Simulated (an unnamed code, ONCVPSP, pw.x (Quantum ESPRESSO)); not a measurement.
**What a changed setting does to a pw.x run (bcc Th)**

Potential: optimised norm-conserving Vanderbilt (ONCV), ONCVPSP 4.0.1, PBE; core [Xe] 4f14 5d10, reference 6s2 6p6 6d2 7s2; waves: 6s+7s: rc 2.40 bohr, ncon 4, nbas 8, qcut 5.1 1/bohr, 2 projectors; 6p: rc 2.30 bohr, ncon 4, nbas 7, qcut 4.8 1/bohr, 2 projectors, debl 3.3 Ha; 6d: rc 3.05 bohr, ncon 4, nbas 8, qcut 3.1 1/bohr, 2 projectors, debl 1.8 Ha; f scattering state at 0.44 Ha: rc 3.30 bohr, ncon 4, nbas 8, qcut 3.3 1/bohr, 1 projector; local part: polynomial inside 1.70 bohr (lpopt 5, dvloc0 6 Ha); core correction: none. In the f channel the program set the typed energies aside and used -0.140 Ha.

The reference run (k-mesh 12³, cutoffs 35/140 Ry, Fermi–Dirac 0.01 Ry, mixing_beta 0.4, conv_thr 1e-9, no spin) gives -0.02 GPa at 32.879 Å³/atom, where all-electron LAPW gives -0.33 GPa. This run, with its own iteration cap, changes mixing_ndim to 4.

```
&control
  calculation='scf', prefix='x', pseudo_dir='./', outdir='./tmp', tstress=.true., disk_io='none'
/
&system
  ibrav=0, nat=1, ntyp=1, ecutwfc=35, ecutrho=140, nbnd=14,
  occupations='smearing', smearing='fd', degauss=0.01
/
&electrons
  conv_thr=1e-09, mixing_beta=0.4, electron_maxstep=50, mixing_ndim=4
/
ATOMIC_SPECIES
Th 1.0 Th.UPF
CELL_PARAMETERS angstrom
  -2.01814734 2.01814734 2.01814734
  2.01814734 -2.01814734 2.01814734
  2.01814734 2.01814734 -2.01814734
ATOMIC_POSITIONS crystal
Th 0.0000 0.0000 0.0000
K_POINTS automatic
12 12 12 0 0 0
```

```bash
pw.x < Th.scf.in > Th.scf.out
```

How does the run end?

It converges in 7 iterations; the free energy moves by +0.0 meV/atom and the pressure by +0.00 GPa. The result is that of the reference run.

```
Message from routine setup:
     using ibrav=0 with symmetry is DISCOURAGED, use correct ibrav instead
     lattice parameter (alat)  =       6.6056  a.u.
     unit-cell volume          =     221.8785 (a.u.)^3
     number of electrons       =        12.00
     number of Kohn-Sham states=           14
     kinetic-energy cutoff     =      35.0000  Ry
     charge density cutoff     =     140.0000  Ry
     scf convergence threshold =      1.0E-09
     Exchange-correlation= PBE
     number of k points=    72  Fermi-Dirac smearing, width (Ry)=  0.0100
     iteration #  1     ecut=    35.00 Ry     beta= 0.40
     total energy              =     -72.18466697 Ry
     estimated scf accuracy    <       0.00366396 Ry
     iteration #  2     ecut=    35.00 Ry     beta= 0.40
     total energy              =     -72.18471480 Ry
     estimated scf accuracy    <       0.00071091 Ry
     iteration #  3     ecut=    35.00 Ry     beta= 0.40
     total energy              =     -72.18484796 Ry
     estimated scf accuracy    <       0.00004419 Ry
     iteration #  4     ecut=    35.00 Ry     beta= 0.40
     total energy              =     -72.18485204 Ry
     estimated scf accuracy    <       0.00000126 Ry
     iteration #  5     ecut=    35.00 Ry     beta= 0.40
     total energy              =     -72.18485227 Ry
     estimated scf accuracy    <       0.00000015 Ry
     iteration #  6     ecut=    35.00 Ry     beta= 0.40
     total energy              =     -72.18485229 Ry
     estimated scf accuracy    <          4.8E-09 Ry
     iteration #  7     ecut=    35.00 Ry     beta= 0.40
     the Fermi energy is    15.2081 ev
!    total energy              =     -72.18485230 Ry
     estimated scf accuracy    <          3.6E-11 Ry
     smearing contrib. (-TS)   =      -0.00823735 Ry
     The total energy is F=E-TS. E is the sum of the following terms:
     one-electron contribution =       0.04519910 Ry
     hartree contribution      =       5.82725644 Ry
     xc contribution           =      -9.34370162 Ry
     ewald contribution        =     -68.70536887 Ry
     convergence has been achieved in   7 iterations
          total   stress  (Ry/bohr**3)                   (kbar)     P=       -0.24
     Message from routine punch:
     Nothing written, as per user request (disk_io='none')
```

The run took about 6.3 s on one core of a shared host (Intel(R) Xeon(R) 6975P-C, 192 threads, 756 GiB, load 138).

The version of Quantum ESPRESSO was 7.5.
